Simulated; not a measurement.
# Two states of MnO

```
Mn O
1.0
     4.48873    2.24437    2.24437
     2.24437    4.48873    2.24437
     2.24437    2.24437    4.48873
Mn O
2 2
Direct
  0.00000 0.00000 0.00000
  0.50000 0.50000 0.50000
  0.25000 0.25000 0.25000
  0.75000 0.75000 0.75000
```

Method: PBE, with U_eff = 4.51 eV on Mn d (all-electron-ortho-atomic projectors); PAW, plane waves to 420 eV, 7×7×7 (shifted by 0.5, 0.5, 0.5 steps) mesh, gaussian occupations (width 0.0716 eV), atoms fixed.

State A: Mn1 up, Mn2 up (collinear spin). State B: Mn1 up, Mn2 down (collinear spin).

**Question.** Compare the two self-consistent states.

**Answer.** State B is lower by 30.2 meV an atom at zero smearing.

```
state  free energy (meV/atom)  largest moment in a small sphere (μB)  net moment (μB/cell)  gap on mesh (eV)  pressure (GPa)  largest force (eV/Å)
    A                    30.2                                   4.31                 10.00              0.31             5.1                  0.00
    B                     0.0                                   4.28                  0.00              1.83             3.0                  0.00
```

Origin: a known structure type with other elements, at an estimated volume, so it need not be a known compound. Caveats: an odd or shifted mesh can miss the band edges, so this level's true gap may be smaller.

Cost: of two timed runs behind this (inputs of 4 atoms), the shorter took 28 s of wall time and the longer 30 s, on one thread (processor not recorded). The program was a development build.
